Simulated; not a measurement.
Method: DFT PBE, scalar-relativistic, plane waves, PAW. Settings: cutoff 420 eV, Γ-centred meshes spaced at most about 0.3 Å⁻¹, and about 0.25 Å⁻¹ or finer for metals (2π included), Gaussian smearing. No spin polarisation.

Temperature and zero-point effects are left out.

Two relaxed structures of Zn₄Te₃O:

A.

```yaml
crystal:
  lattice:
    - [3.02703, -3.04701, 0.00000]
    - [3.02703, 3.04701, 0.00000]
    - [-0.09825, 0.00000, 11.29478]
  atoms:
    - { symbol: Zn, position: [0.99094, 0.37526, 0.59820] }
    - { symbol: Zn, position: [0.62474, 0.00906, 0.40181] }
    - { symbol: Zn, position: [0.48457, 0.03007, 0.86119] }
    - { symbol: Zn, position: [0.96993, 0.51543, 0.13881] }
    - { symbol: Te, position: [0.48878, 0.52223, 0.72093] }
    - { symbol: Te, position: [0.47777, 0.51122, 0.27907] }
    - { symbol: Te, position: [0.98660, 0.01340, 0.00000] }
    - { symbol: O, position: [0.97382, 0.02618, 0.50000] }
```

B.

```yaml
crystal:
  lattice:
    - [4.15510, 0.00000, 0.00000]
    - [0.00000, 8.41505, 0.00000]
    - [0.00000, 0.00000, 5.55397]
  atoms:
    - { symbol: Zn, position: [0.00000, 0.30436, 0.95951] }
    - { symbol: Zn, position: [0.50000, 0.00000, 0.47599] }
    - { symbol: Zn, position: [0.00000, 0.69564, 0.95951] }
    - { symbol: Zn, position: [0.50000, 0.50000, 0.58349] }
    - { symbol: Te, position: [0.50000, 0.27245, 0.25176] }
    - { symbol: Te, position: [0.00000, 0.00000, 0.76206] }
    - { symbol: Te, position: [0.50000, 0.72755, 0.25176] }
    - { symbol: O, position: [0.00000, 0.50000, 0.75592] }
```

Question: Which form is favoured at zero pressure, and by what margin per atom?

Answer: B is lower, by 11 meV/atom. A has space group C2 (No. 5), 26.0 Å³/atom and a gap of 1.08 eV on its mesh; B has space group Pmm2 (No. 25), 24.3 Å³/atom and no gap. Counting O or Te atoms around Zn (for each partner element, those within 1.25 times its shortest distance or 1.15 times the sum of covalent radii, where it is the nearest in units of that sum or under 1.3; a plus sign parts groups by distance over the sum of covalent radii; a slash parts the counts of unlike sites), A has Zn 3/4 and B has Zn 2+2/4. The denser one is the lower, and pressure would at first widen the difference. Origin: A, invented, then shaken at random and relaxed again; B, invented. The lowest form computed isn't among them: it has space group Pm (No. 6), 26.0 Å³/atom and lies 42 meV/atom below the best shown.

For metals, differences of a few meV/atom aren't resolved. These runs have no spin–orbit coupling, which can matter for Te. Kohn–Sham gaps at this level usually fall short of measured ones. The missing spin–orbit coupling can work the other way here. The zero gap of Pmm2 may come from the functional, which often closes small gaps. Cells relaxed within their symmetry can be saddle points. Some structure types and database cells were kept out of the candidates from the start, so a known form may be missing.
